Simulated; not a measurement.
All numbers below come from DFT PBE, scalar-relativistic, plane waves, PAW. Cutoff 420 eV, Γ-centred meshes of about 0.25 Å⁻¹ or finer for metals and 0.3 Å⁻¹ for insulators (2π included), Gaussian smearing. No spin polarisation.

Relaxed structures of Hf7Cl, with energies over the first row. Coordination counts Hf atoms around Cl (those within 1.25 times the shortest such distance or 1.15 times the sum of covalent radii, 1.27 where that leaves under three).

```json
{"#": "1", "form": "P-6m2", "sites": "Hf 2h, 2h, 1b, 2g; Cl 1a", "V (Å³/atom)": "21.6", "coordination": "Cl 6", "ΔE (meV/atom)": "0"}
{"#": "2", "form": "P4/mmm", "sites": "Hf 2e, 4j, 1d; Cl 1b", "V (Å³/atom)": "22.2", "coordination": "Cl 12", "ΔE (meV/atom)": "273"}
```

A further structure, relaxed alike:

```cif
data_structure
_symmetry_space_group_name_H-M 'P-3m1'
_symmetry_Int_Tables_number 164
_cell_length_a 3.2144
_cell_length_b 3.2144
_cell_length_c 19.5426
_cell_angle_alpha 90.000
_cell_angle_beta 90.000
_cell_angle_gamma 120.000
_cell_volume 174.87
loop_
_atom_site_label
_atom_site_type_symbol
_atom_site_symmetry_multiplicity
_atom_site_Wyckoff_symbol
_atom_site_fract_x
_atom_site_fract_y
_atom_site_fract_z
_atom_site_occupancy
Hf1 Hf 2 d 0.33333 0.66667 0.11348 1
Hf2 Hf 2 c 0.00000 0.00000 0.23778 1
Hf3 Hf 2 d 0.33333 0.66667 0.37085 1
Hf4 Hf 1 b 0.00000 0.00000 0.50000 1
Cl1 Cl 1 a 0.00000 0.00000 0.00000 1
```

Question: Where does it fall in the ranking, and at what energy?

Answer: It falls between rows 1 and 2, 30 meV/atom above row 1, with space group P-3m1 (No. 164) and 21.9 Å³/atom. Counting Hf atoms around Cl, this cell and row 1 both have Cl 6. Hf on a site of symmetry 3m has 3 Cl at 2.89 Å and 9 Hf at 3.06–3.21 Å; Hf on a second site of symmetry 3m is surrounded by 12 Hf at 3.06–3.21 Å; Hf on a third site of symmetry 3m has 12 Hf at 3.13–3.21 Å; Cl is surrounded by 6 Hf at 2.89 Å and 6 Cl at 3.21 Å; 1 more site not described.

These runs have no spin–orbit coupling, which can matter for Hf. A magnetic state wasn't ruled out in cells without spin, among them P-6m2, P-3m1, P4/mmm. With atoms moved at random, the further cell went lower on a coarse mesh, which no converged run confirmed. With atoms moved at random, row 1 came back. Row 2 had no clear such test and can be a saddle point.

Wall-clock times, where recorded: PBE cell relaxation (3 runs, 8 atoms), 74 s to 2.1 min each on one thread; PBE phonon run, 6.3 min on 3 threads. They ran on AMD EPYC 9R45 (Zen 5). Launch command of the longest: `dft run input.yaml --threads 3 --pin off --max-ram 7680MiB --backend cpu --events-out ev --progress --plain --runs-dir out`. Each time covers all that its run computed. The hosts were shared, and the program was a development build.
